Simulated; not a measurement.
CsI at -0.4 GPa: from Born charge to LO–TO splitting and polaron coupling

Method: DFT PBEsol, spin-orbit coupling, plane waves, PAW. Settings: 420 eV plane-wave cutoff, Γ-centred 6×6×6 mesh, fixed occupations. Spin–orbit coupling included, no magnetic order. Phonons by linear response, acoustic sum rule imposed.

The cell is fixed (symmetry leaves no force on the atoms) and stands under -0.4 GPa:
```xyz
2
Lattice="0.0000 3.8700 3.8700 3.8700 0.0000 3.8700 3.8700 3.8700 0.0000" Properties=species:S:1:pos:R:3 pbc="T T T"
Cs    0.0000    0.0000    0.0000
I     3.8700    3.8700    3.8700
```

The cell is the ideal cubic rocksalt prototype; this isn't the usual structure of the compound.

Linear response gives ν_TO = 55.4 cm⁻¹, Born charges ±1.224 e (positive on Cs) and ε∞ = 2.824. The primitive cell holds 115.921 Å³, and the masses are 132.905 and 126.904 amu.

Task: Find ν_LO and the static dielectric constant.

Result: The long-wave field adds a restoring force: ω_LO² − ω_TO² = Z*²e²/(ε_vac ε∞ μV). In these units ν_LO² − ν_TO² = 4.92064×10⁷ Z*²/(μ V ε∞) cm⁻², with μ = m₁m₂/(m₁ + m₂) = 64.918 amu: 3470 cm⁻². So ν_LO = √(55.4² + 3470) = 80.9 cm⁻¹, and the run gives 80.9. Lyddane–Sachs–Teller then gives ε0 = ε∞ (ν_LO/ν_TO)² = 6.02, against 6.02 in the run (it forms both from the same three quantities, so the match checks the arithmetic only). Between ν_TO and ν_LO the dielectric function is negative and an undamped crystal reflects fully: a reststrahlen band from 123.7 to 180.5 μm.

Task: What do the Clausius–Mossotti polarisability and the Szigeti charge come to?

Result: With the Lorentz local field, α = (3V/4π)(ε∞ − 1)/(ε∞ + 2) = 10.46 Å³ for the pair, and e_S = 3Z*/(ε∞ + 2) = 0.76 e. The Born charge includes the electrons' response to the dipole's own local field, and e_S takes that enhancement out. The Lorentz field assumes point-like polarisable ions, a fair picture at this small ε∞.

Task: How strongly does a slow electron couple to the LO mode?

Result: For one isotropic parabolic band, Fröhlich's constant is α_F = (1/ε∞ − 1/ε0) √(m* Ry/ħω_LO), with Ry = 13.606 eV, ħω_LO = 10.0 meV and m* in free-electron masses: α_F = 0.1878 × 36.84 × √m* = 6.92 √m*. The band mass isn't part of this run; for m* = 0.1, 0.3 and 1 it gives 2.19, 3.79, 6.92. In weak coupling the polaron lies α_F ħω_LO below the band edge (38 meV at m* = 0.3) with a mass m*(1 + α_F/6); past α_F of about 5 or 6 that expansion fails. A semilocal functional's ε∞ tends to be too large, which taken alone lowers α_F.

Cost: 1 run of about 5.8 core-minutes, on Intel Xeon Processor @ 2.50GHz (Skylake/Cascade Lake) (shared hosts).